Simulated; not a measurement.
Theory: DFT PBE, scalar-relativistic, plane waves, PAW. Cutoff 420 eV, Γ-centred meshes of about 0.25 Å⁻¹ or finer for metals and 0.3 Å⁻¹ for insulators (2π included), Gaussian smearing. These runs have no spin polarisation.

These are static total energies at zero pressure.

Two relaxed structures of Mo₂Cl:

A.

```
Mo Cl
1.0
     3.11800    0.00000    0.00000
     0.00000    3.11800    0.00000
     0.00000    0.00000   11.97551
Mo Cl
4 2
Cartesian
  1.5590 0.0000 9.6519
  0.0000 1.5590 11.1843
  0.0000 1.5590 2.3236
  1.5590 0.0000 0.7913
  0.0000 1.5590 7.9203
  1.5590 0.0000 4.0552
```

B.

```
Mo Cl
1.0
     3.20873    0.00000    0.00000
    -1.60436    2.77884    0.00000
     0.00000    0.00000    6.07735
Mo Cl
2 1
Cartesian
  0.0000 1.8526 2.2359
  1.6044 0.9263 3.8415
  0.0000 0.0000 0.0000
```

**Question.** Which would you expect to be lower, and how large is the difference?

**Answer.** A is lower, by 138 meV/atom. A has space group P4/nmm (No. 129), 19.4 Å³/atom and no gap on its mesh; B has space group P-3m1 (No. 164), 18.1 Å³/atom and no gap. Counting Cl atoms around Mo (those within 1.25 times the shortest such distance or 1.15 times the sum of covalent radii; the shortest distance is added where it is long for a bond; a slash parts the counts of unlike sites), A has Mo 1 from 3.3 Å/4 and B has Mo 3. Both come from trial cells of a structure search.

No dispersion correction is applied, so the spacing and binding between layers, chains or molecules are poorly described (P4/nmm), and this can change margins and order among such cells. In P-3m1 an odd number of electrons in the primitive cell allows no gap without spin; a larger cell or a magnetic state could open one. Trial moments fell under 0.15 μB along the way in P4/nmm and P-3m1; another start might hold them. A has imaginary phonons (to 179i cm⁻¹), so it is a saddle point at this level. Other cells relaxed within their symmetry can be saddle points.

The preference for A by 138 meV/atom probably reflects how much metal-metal bonding each structure keeps. A is essentially a four-layer slab of bcc-like molybdenum capped by chlorine on both faces. Its inner Mo atoms have a nearly complete metallic environment, and their contact to Cl at 3.3 Å is too long to count as a real bond. B divides the metal into buckled double layers, where each Mo has only three short Mo-Mo contacts and chlorine separates every pair of layers. With so little chlorine, most of the Mo d electrons remain available for metal-metal bonding, which favours the thicker slab. The larger volume per atom of A comes from the open gap between facing Cl layers, not from a looser metal framework.

The soft modes of A do not by themselves favour B, since following them would lower A further. A's separation into metal-like and chloride-like regions suggests a tendency to disproportionate into molybdenum and a richer chloride, but the comparison of two polymorphs cannot test this.

Wall-clock times, where recorded: PBE cell relaxation (4 runs, 3 to 6 atoms), 35 s to 5.8 min each on one thread; PBE phonon run, 11 min on 3 threads. They ran on AMD EPYC (Zen 3). Launch command of the longest: `dft run input.yaml --threads 3 --pin off --max-ram 7680MiB --backend cpu --events-out ev --progress --plain --runs-dir out`. Each time covers all that its run computed. The hosts were shared, so the times are rough. The program was a development build.
